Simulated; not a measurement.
## Ga2B3Sb5: computed properties

Theory: DFT PBE, scalar-relativistic, plane waves, PAW.

Settings: cutoff 420 eV, Γ-centred mesh 14×14×14 on the computed 10-atom cell, Gaussian smearing of 0.10 eV; no spin polarisation.

The structure is relaxed at this level of theory with its symmetry kept, and needn't be the ground state of this composition.

```
CELL_PARAMETERS angstrom
-1.97892 1.97892 14.38437
1.97892 -1.97892 14.38437
1.97892 1.97892 -14.38437
ATOMIC_POSITIONS crystal
Ga 0.89700 0.89700 0.00000
Ga 0.10300 0.10300 0.00000
B 0.70594 0.70594 0.00000
B 0.29406 0.29406 0.00000
B 0.50000 0.50000 0.00000
Sb 0.25000 0.75000 0.50000
Sb 0.83833 0.33833 0.50000
Sb 0.45566 0.95566 0.50000
Sb 0.04434 0.54434 0.50000
Sb 0.66167 0.16167 0.50000
```

| Item | Value |
| --- | --- |
| Space group | I-4m2 (No. 119) |
| Volume per atom | 22.53 Å³ |
| Formation energy from the elements' standard states (uncorrected) | +0.296 eV/atom |
| Kohn–Sham band gap | 0.05 eV |
| Orbital (Löwdin) character of the top 1 eV of the valence band | Sb 5p 59 %, Ga 4p 26 %, B 2p 12 % |
| Orbital (Löwdin) character of the lowest 1 eV of the conduction band | Sb 5p 26 %, B 2p 18 %, B 2s 17 %, Sb 5s 13 %, Ga 4p 9 %, Ga 4s 8 %, unprojected 8 % |
| Bader charge by site (e) | Ga (2 in the cell) 0.26, B (2 in the cell) -0.41, B (1 in the cell) -0.37, Sb (1 in the cell) 0.47, Sb (2 in the cell) 0.04, Sb (2 in the cell) 0.06 |

Spin-orbit coupling is left out, which matters for the bands of heavy elements.

The cell was found from a structure generator's guess, not taken from experiment. Kohn–Sham gaps at this level usually fall short of measured ones. Löwdin shares on free-atom orbitals overweight diffuse shells in the empty bands.

Wall-clock times with 10 atoms in the input, where recorded: PBE cell relaxation, 6.5 min; PBE single point, 11 min. They ran on 4 threads of Intel Xeon at 2.5 GHz (Skylake/Cascade Lake). Launch command: `dft run input.yaml --threads 4 --pin off --max-ram 8192MiB --backend cpu --events-out ev --progress --plain --runs-dir out`. Each time covers all that its run computed. The hosts were shared, so the times are rough. The program was a development build.
